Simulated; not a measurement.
# 128-atom supercell of zincblende InP

What do PBEsol, HSE06 and r²SCAN give for the perfect crystal in this cell, and at what cost?

Program: an electronic-structure code, PAW, plane waves. These are calculated values, not measurements.

### 1 Starting point

128 atoms (64 In, 64 P); a = 16.626 Å, b = 16.626 Å, c = 16.626 Å, α = 60.00°, β = 60.00°, γ = 60.00°.

Plan of the steps: (2) PBEsol cell relaxation at the single k point (½, ½, ½), on 1 × NVIDIA GB300 Max-Q with 8 threads of Arm Neoverse-V2; (3) HSE06 single point at the Γ point alone, on 1 × NVIDIA GB300 Max-Q with 8 threads of Arm Neoverse-V2; (4) r²SCAN single point at the Γ point alone, on 1 × NVIDIA GB300 Max-Q with 8 threads of Arm Neoverse-V2.

### 2 PBEsol relaxation of the cell and the positions

in.yaml

```yaml
crystal:
  lattice:
    - [0.000000, 11.756020, 11.756020]
    - [11.756020, 0.000000, 11.756020]
    - [11.756020, 11.756020, 0.000000]
  atoms:
    - { symbol: In, position: [0.000000, 0.000000, 0.000000] }
    - { symbol: In, position: [0.500000, 0.000000, 0.000000] }
    - { symbol: In, position: [0.000000, 0.500000, 0.000000] }
    - { symbol: In, position: [0.000000, 0.000000, 0.500000] }
    - { symbol: In, position: [0.250000, 0.250000, 0.250000] }
    - { symbol: In, position: [0.500000, 0.500000, 0.000000] }
    - { symbol: In, position: [0.500000, 0.000000, 0.500000] }
    - { symbol: In, position: [0.750000, 0.250000, 0.250000] }
    - { symbol: In, position: [0.000000, 0.500000, 0.500000] }
    - { symbol: In, position: [0.250000, 0.750000, 0.250000] }
    - { symbol: In, position: [0.250000, 0.250000, 0.750000] }
    - { symbol: In, position: [0.500000, 0.500000, 0.500000] }
    - { symbol: In, position: [0.750000, 0.750000, 0.250000] }
    - { symbol: In, position: [0.750000, 0.250000, 0.750000] }
    - { symbol: In, position: [0.250000, 0.750000, 0.750000] }
    - { symbol: In, position: [0.750000, 0.750000, 0.750000] }
    - { symbol: In, position: [0.000000, 0.000000, 0.250000] }
    - { symbol: In, position: [0.250000, 0.250000, 0.000000] }
    - { symbol: In, position: [0.500000, 0.000000, 0.250000] }
    - { symbol: In, position: [0.750000, 0.250000, 0.000000] }
    - { symbol: In, position: [0.000000, 0.500000, 0.250000] }
    - { symbol: In, position: [0.250000, 0.750000, 0.000000] }
    - { symbol: In, position: [0.000000, 0.000000, 0.750000] }
    - { symbol: In, position: [0.250000, 0.250000, 0.500000] }
    - { symbol: In, position: [0.500000, 0.500000, 0.250000] }
    - { symbol: In, position: [0.750000, 0.750000, 0.000000] }
    - { symbol: In, position: [0.500000, 0.000000, 0.750000] }
    - { symbol: In, position: [0.750000, 0.250000, 0.500000] }
    - { symbol: In, position: [0.000000, 0.500000, 0.750000] }
    - { symbol: In, position: [0.250000, 0.750000, 0.500000] }
    - { symbol: In, position: [0.500000, 0.500000, 0.750000] }
    - { symbol: In, position: [0.750000, 0.750000, 0.500000] }
    - { symbol: In, position: [0.000000, 0.250000, 0.000000] }
    - { symbol: In, position: [0.250000, 0.000000, 0.250000] }
    - { symbol: In, position: [0.500000, 0.250000, 0.000000] }
    - { symbol: In, position: [0.750000, 0.000000, 0.250000] }
    - { symbol: In, position: [0.000000, 0.750000, 0.000000] }
    - { symbol: In, position: [0.000000, 0.250000, 0.500000] }
    - { symbol: In, position: [0.250000, 0.500000, 0.250000] }
    - { symbol: In, position: [0.500000, 0.750000, 0.000000] }
    - { symbol: In, position: [0.250000, 0.000000, 0.750000] }
    - { symbol: In, position: [0.500000, 0.250000, 0.500000] }
    - { symbol: In, position: [0.750000, 0.500000, 0.250000] }
    - { symbol: In, position: [0.750000, 0.000000, 0.750000] }
    - { symbol: In, position: [0.000000, 0.750000, 0.500000] }
    - { symbol: In, position: [0.250000, 0.500000, 0.750000] }
    - { symbol: In, position: [0.500000, 0.750000, 0.500000] }
    - { symbol: In, position: [0.750000, 0.500000, 0.750000] }
    - { symbol: In, position: [0.250000, 0.000000, 0.000000] }
    - { symbol: In, position: [0.750000, 0.000000, 0.000000] }
    - { symbol: In, position: [0.000000, 0.250000, 0.250000] }
    - { symbol: In, position: [0.250000, 0.500000, 0.000000] }
    - { symbol: In, position: [0.250000, 0.000000, 0.500000] }
    - { symbol: In, position: [0.500000, 0.250000, 0.250000] }
    - { symbol: In, position: [0.750000, 0.500000, 0.000000] }
    - { symbol: In, position: [0.750000, 0.000000, 0.500000] }
    - { symbol: In, position: [0.000000, 0.750000, 0.250000] }
    - { symbol: In, position: [0.000000, 0.250000, 0.750000] }
    - { symbol: In, position: [0.250000, 0.500000, 0.500000] }
    - { symbol: In, position: [0.500000, 0.750000, 0.250000] }
    - { symbol: In, position: [0.500000, 0.250000, 0.750000] }
    - { symbol: In, position: [0.750000, 0.500000, 0.500000] }
    - { symbol: In, position: [0.000000, 0.750000, 0.750000] }
    - { symbol: In, position: [0.500000, 0.750000, 0.750000] }
    - { symbol: P, position: [0.062500, 0.062500, 0.062500] }
    - { symbol: P, position: [0.562500, 0.062500, 0.062500] }
    - { symbol: P, position: [0.062500, 0.562500, 0.062500] }
    - { symbol: P, position: [0.062500, 0.062500, 0.562500] }
    - { symbol: P, position: [0.312500, 0.312500, 0.312500] }
    - { symbol: P, position: [0.562500, 0.562500, 0.062500] }
    - { symbol: P, position: [0.562500, 0.062500, 0.562500] }
    - { symbol: P, position: [0.812500, 0.312500, 0.312500] }
    - { symbol: P, position: [0.062500, 0.562500, 0.562500] }
    - { symbol: P, position: [0.312500, 0.812500, 0.312500] }
    - { symbol: P, position: [0.312500, 0.312500, 0.812500] }
    - { symbol: P, position: [0.562500, 0.562500, 0.562500] }
    - { symbol: P, position: [0.812500, 0.812500, 0.312500] }
    - { symbol: P, position: [0.812500, 0.312500, 0.812500] }
    - { symbol: P, position: [0.312500, 0.812500, 0.812500] }
    - { symbol: P, position: [0.812500, 0.812500, 0.812500] }
    - { symbol: P, position: [0.062500, 0.062500, 0.312500] }
    - { symbol: P, position: [0.312500, 0.312500, 0.062500] }
    - { symbol: P, position: [0.562500, 0.062500, 0.312500] }
    - { symbol: P, position: [0.812500, 0.312500, 0.062500] }
    - { symbol: P, position: [0.062500, 0.562500, 0.312500] }
    - { symbol: P, position: [0.312500, 0.812500, 0.062500] }
    - { symbol: P, position: [0.062500, 0.062500, 0.812500] }
    - { symbol: P, position: [0.312500, 0.312500, 0.562500] }
    - { symbol: P, position: [0.562500, 0.562500, 0.312500] }
    - { symbol: P, position: [0.812500, 0.812500, 0.062500] }
    - { symbol: P, position: [0.562500, 0.062500, 0.812500] }
    - { symbol: P, position: [0.812500, 0.312500, 0.562500] }
    - { symbol: P, position: [0.062500, 0.562500, 0.812500] }
    - { symbol: P, position: [0.312500, 0.812500, 0.562500] }
    - { symbol: P, position: [0.562500, 0.562500, 0.812500] }
    - { symbol: P, position: [0.812500, 0.812500, 0.562500] }
    - { symbol: P, position: [0.062500, 0.312500, 0.062500] }
    - { symbol: P, position: [0.312500, 0.062500, 0.312500] }
    - { symbol: P, position: [0.562500, 0.312500, 0.062500] }
    - { symbol: P, position: [0.812500, 0.062500, 0.312500] }
    - { symbol: P, position: [0.062500, 0.812500, 0.062500] }
    - { symbol: P, position: [0.062500, 0.312500, 0.562500] }
    - { symbol: P, position: [0.312500, 0.562500, 0.312500] }
    - { symbol: P, position: [0.562500, 0.812500, 0.062500] }
    - { symbol: P, position: [0.312500, 0.062500, 0.812500] }
    - { symbol: P, position: [0.562500, 0.312500, 0.562500] }
    - { symbol: P, position: [0.812500, 0.562500, 0.312500] }
    - { symbol: P, position: [0.812500, 0.062500, 0.812500] }
    - { symbol: P, position: [0.062500, 0.812500, 0.562500] }
    - { symbol: P, position: [0.312500, 0.562500, 0.812500] }
    - { symbol: P, position: [0.562500, 0.812500, 0.562500] }
    - { symbol: P, position: [0.812500, 0.562500, 0.812500] }
    - { symbol: P, position: [0.312500, 0.062500, 0.062500] }
    - { symbol: P, position: [0.812500, 0.062500, 0.062500] }
    - { symbol: P, position: [0.062500, 0.312500, 0.312500] }
    - { symbol: P, position: [0.312500, 0.562500, 0.062500] }
    - { symbol: P, position: [0.312500, 0.062500, 0.562500] }
    - { symbol: P, position: [0.562500, 0.312500, 0.312500] }
    - { symbol: P, position: [0.812500, 0.562500, 0.062500] }
    - { symbol: P, position: [0.812500, 0.062500, 0.562500] }
    - { symbol: P, position: [0.062500, 0.812500, 0.312500] }
    - { symbol: P, position: [0.062500, 0.312500, 0.812500] }
    - { symbol: P, position: [0.312500, 0.562500, 0.562500] }
    - { symbol: P, position: [0.562500, 0.812500, 0.312500] }
    - { symbol: P, position: [0.562500, 0.312500, 0.812500] }
    - { symbol: P, position: [0.812500, 0.562500, 0.562500] }
    - { symbol: P, position: [0.062500, 0.812500, 0.812500] }
    - { symbol: P, position: [0.562500, 0.812500, 0.812500] }
kpoints:
  mp_grid: { grid: [1, 1, 1], shift: [0.5, 0.5, 0.5] }
hamiltonian:
  xc: pbesol
scf:
  occupations: { method: fermi_dirac, width: 0.01 }
relax:
  f_tol: 0.03
  max_steps: 80
  escape_saddle: false
  adjacent_minimum: "off"
  cell: { fix: [shape] }
output:
  forces: true
  eigenvalues: true
  populations: true
```

Launch:

```sh
> dft run in.yaml --threads 8 --pin off --max-ram 76000MiB --runs-dir r --events-out ev --progress --plain --backend cuda --devices 0,
```

Further steps of the session: Single point with HSE06; Single point with r²SCAN.

What does the calculation give? Wanted: for each run, top filled to lowest empty; energy; pressure.

The runs gave:

| level | time | k points | top filled to lowest empty (eV) | energy (eV/atom) | pressure (GPa) |
| --- | --- | --- | --- | --- | --- |
| PBEsol, relaxation | 10 s (GPU) | (½, ½, ½) | 1.65 | -3132.9328 | 0.01 |
| HSE06 | 4.1 min (GPU) | Γ | 1.48 | -3179.2095 | - |
| r²SCAN | 20 s (GPU) | Γ | 1.10 | -3185.8184 | - |

| quantity | value |
| --- | --- |
| relaxation | 2 recorded steps, 0.00 eV gained |
| largest shift | 0.00 Å |
| relaxed cell | a = 16.626 Å, b = 16.626 Å, c = 16.626 Å, α = 60.00°, β = 60.00°, γ = 60.00° |

**Reading.** The atoms kept their fractional positions, and energy and volume hardly changed. At the same k points, r²SCAN gives a spacing 0.38 eV smaller than the 1.48 eV of HSE06. The relaxation ran on other k points, so part of any difference from the later rows can come from the mesh. A measured gap of In64P64 is 1.4236 eV (direct; 1.6 K; a printed reference work, data compilation); the HSE06 1.48 eV misses it by +4.3 %. Other levels miss it by -22 % (r²SCAN). The calculated gaps hold no lattice vibrations or excitons. Exact exchange costs time: HSE06 ran about 12 times as long as r²SCAN on the same kind of device. With one k point the spacing samples only the states that fold onto it, so it can exceed the gap over the zone.

**Sources of the measured values.**

A printed reference work, data compilation reports, for a bulk crystal of In64P64 at 1.6 K: band gap 1.4236 eV (direct).
